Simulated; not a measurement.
Theory: DFT PBE, scalar-relativistic, plane waves, PAW. Settings: cutoff 420 eV, Γ-centred meshes spaced at most about 0.3 Å⁻¹, and about 0.25 Å⁻¹ or finer for metals (2π included), Gaussian smearing. No spin polarisation.

Each guess is relaxed in cell and atoms at zero pressure, on a coarse mesh first where it starts far from rest and then on a converged one. The steps can't lower the symmetry of the start, but it can rise. Energies are static (0 K, no zero-point motion).

Two unrelaxed guesses for AlIn2Sb2As:

A.

```
CELL_PARAMETERS angstrom
5.15377 0.00000 0.00000
-2.57689 4.46330 0.00000
0.00000 0.00000 7.87632
ATOMIC_POSITIONS crystal
Al 0.00000 0.00000 0.50000
In 0.00000 0.00000 0.75858
In 0.00000 0.00000 0.24142
Sb 0.33333 0.66667 0.50000
Sb 0.66667 0.33333 0.50000
As 0.00000 0.00000 0.00000
```

B.

```
CELL_PARAMETERS angstrom
4.26425 0.00000 0.00000
0.00000 4.26425 0.00000
0.00000 0.00000 7.53988
ATOMIC_POSITIONS crystal
Al 0.50000 0.50000 0.00000
In 0.00000 0.50000 0.00000
In 0.50000 0.00000 0.00000
Sb 0.00000 0.00000 0.24252
Sb 0.00000 0.00000 0.75748
As 0.50000 0.50000 0.50000
```

Question: Do they relax into the same structure? If not, which is lower?

Answer: No. B ends lower, by 137 meV/atom. A: P6/mmm at 30.2 Å³/atom → P6/mmm at 42.4 Å³/atom; B: P4/mmm at 22.9 Å³/atom → P4/mmm at 30.0 Å³/atom. Counting As or Sb atoms around Al and In (for each partner element, those within 1.25 times its shortest distance or 1.15 times the sum of covalent radii, where it is the nearest in units of that sum or under 1.3), the end of A has Al 6, In 1 and the end of B has Al 2, In 4. The end of A holds Sb–Sb nets (shortest 3.04 Å); the end of B holds Sb–Sb chains (shortest 2.68 Å). End of A. Conventional cell: a = 5.272 Å, c = 10.583 Å. Al has 2 In at 2.75 Å and 6 Sb at 3.04 Å; around In lie 1 As at 2.54 Å and 1 Al at 2.75 Å; around Sb lie 3 Al at 3.04 Å and 3 Sb at 3.04 Å; As has 2 In at 2.54 Å. End of B. Conventional cell: a = 5.689 Å, c = 5.555 Å. Al has 2 As at 2.78 Å and 4 In at 2.84 Å; In is surrounded by 2 Al at 2.84 Å and 4 Sb at 3.19 Å; Sb is surrounded by 1 Sb at 2.68 Å, 1 Sb at 2.88 Å and 4 In at 3.19 Å; As is surrounded by 2 Al at 2.78 Å.

Ends held by symmetry can be saddle points. Neither end is the lowest form computed: that has space group P6/mmm (No. 191) and lies 0.37 eV/atom below the better end. Even the lowest of the cells shown lies +0.47 eV/atom against the elements. Spin–orbit coupling, which can matter for Sb, is left out. Some candidate types were left out of the draw beforehand, so a known form may be missing.
